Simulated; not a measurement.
Method: DFT PBE, scalar-relativistic, plane waves, PAW. Several structures of In₃GaN₄ were relaxed, and the powder pattern of one of them was computed from 10° to 70° in 2θ (λ = 1.5406 Å; lines under 1 % are left out).

Cu Kα1 powder pattern (kinematic, no thermal factors).
2θ (°) (relative intensity): 16.60 (6), 19.38 (2), 27.06 (1), 27.13 (1), 31.91 (2), 32.32 (2), 33.50 (90), 33.56 (90), 38.69 (100), 39.34 (47), 42.64 (2), 43.62 (1), 55.79 (16), 55.95 (16), 56.36 (61), 66.70 (25), 66.81 (25), 67.62 (12), 67.66 (12)

Question: Which structure gives it?
A. Space group Pm-3m (No. 221), cubic, a = 4.624 Å. Around In lie 6 N at 2.31 Å; Ga is surrounded by 6 N at 2.31 Å; N on a site of symmetry 4/mmm is surrounded by 2 Ga at 2.31 Å and 4 In at 2.31 Å; 1 more site not described.
B. Space group Cmmm (No. 65), orthorhombic, a = 6.568 Å, b = 9.154 Å, c = 3.293 Å. In on a site of symmetry 2/m is surrounded by 6 N at 2.29–2.34 Å; around Ga lie 2 N at 2.05 Å and 4 N at 2.35 Å; around N on a site of symmetry 2mm lie 4 In at 2.29–2.31 Å and 2 Ga at 2.35 Å; 2 more sites not described.
C. Space group P-43m (No. 215), cubic, a = 4.922 Å. Around In lie 4 N at 2.18 Å; around Ga lie 4 N at 2.00 Å; N is surrounded by 1 Ga at 2.00 Å and 3 In at 2.18 Å.

Answer: B. Its strongest line, at 2θ = 38.69°, has d = λ/(2 sin θ) = 2.325 Å and is the (2 0 1) reflection of the conventional Cmmm cell with a = 6.568 Å, b = 9.154 Å, c = 3.293 Å. The others have their strongest lines at 33.5° (A); 31.5° (C).

The cells needn't be stable.
